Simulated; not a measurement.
## Ti2Cl: competing structures

Computed with DFT PBE, scalar-relativistic, plane waves, PAW. All cells share a 420 eV cutoff and Γ-centred k meshes spaced at most about 0.3 Å⁻¹ (about 0.25 or finer for metals, 2π included). No spin polarisation.

Formation energies are uncorrected and refer to the elements' standard structures at the same level (Cl₂ as a molecule).

These are static total energies at zero pressure. Larger cells and other orderings weren't all tried, so the list isn't exhaustive.

Invented guesses were relaxed alike, and ends that match in structure were merged. ΔE counts from the first row. Coordination counts Cl atoms around Ti (those within 1.25 times the shortest such distance or 1.15 times the sum of covalent radii, 1.27 where that leaves under three; a plus sign parts nearer from farther groups; the shortest distance is added where it exceeds 1.18 times the sum of covalent radii; a slash parts the counts of unlike sites). The ends were matched against large subsets of the Crystallography Open Database and the Materials Project, so a missing match doesn't prove that a structure is unreported.

```csv
#,reached from,type and space group,atoms,Å³/atom,coordination,ΔE (meV/atom),gap on mesh (eV),in databases
1,a cell proposed by chemical analogy,R-3m (No. 166),6,20.0,Ti 3/3+3 from 4.2 Å,0,0.00,no match
2,a cell proposed by chemical analogy,P-3m1 (No. 164),6,20.0,Ti 3/3+3 from 4.3 Å,26,0.00,no match
3,a cell proposed by chemical analogy,P6_3/mmc (No. 194),6,16.7,Ti 3,234,0.00,no match
```

The lowest: Space group R-3m (No. 166), trigonal, a = 3.125 Å, c = 42.591 Å. Around Ti on its first site lie 3 Cl at 2.45 Å, 3 Ti at 2.83 Å and 6 Ti at 3.13 Å; around Ti on its second site lie 6 Ti at 2.83–2.88 Å and 6 Ti at 3.13 Å; Cl is surrounded by 3 Ti at 2.45 Å. Its energy over the elements is −0.75 eV/atom. Whether it is stable depends on the other phases of the system, which aren't compared here. An observed structure of this formula, if there is one, may be missing.

```cif
data_structure
_symmetry_space_group_name_H-M 'P 1'
_symmetry_Int_Tables_number 1
_cell_length_a 14.3112
_cell_length_b 14.3112
_cell_length_c 14.3112
_cell_angle_alpha 12.538
_cell_angle_beta 12.538
_cell_angle_gamma 12.538
_cell_volume 120.10
loop_
_atom_site_label
_atom_site_type_symbol
_atom_site_fract_x
_atom_site_fract_y
_atom_site_fract_z
_atom_site_occupancy
Ti1 Ti 0.58919 0.58919 0.58919 1
Ti2 Ti 0.30691 0.30691 0.30691 1
Ti3 Ti 0.41081 0.41081 0.41081 1
Ti4 Ti 0.69309 0.69309 0.69309 1
Cl1 Cl 0.88365 0.88365 0.88365 1
Cl2 Cl 0.11635 0.11635 0.11635 1
```

The second: Space group P-3m1 (No. 164), trigonal, a = 3.107 Å, c = 14.363 Å. Around Ti on its first site lie 3 Cl at 2.45 Å, 3 Ti at 2.84 Å and 6 Ti at 3.11 Å; Ti on its second site has 12 Ti at 2.84–3.11 Å; Cl has 3 Ti at 2.45 Å and 6 Cl at 3.11 Å. Counting Cl atoms around Ti, the first has Ti 3/3+3 from 4.2 Å and the second has Ti 3/3+3 from 4.3 Å. Cells relaxed within their symmetry can be saddle points. Some candidate types were left out of the draw beforehand, so a known form may be missing.
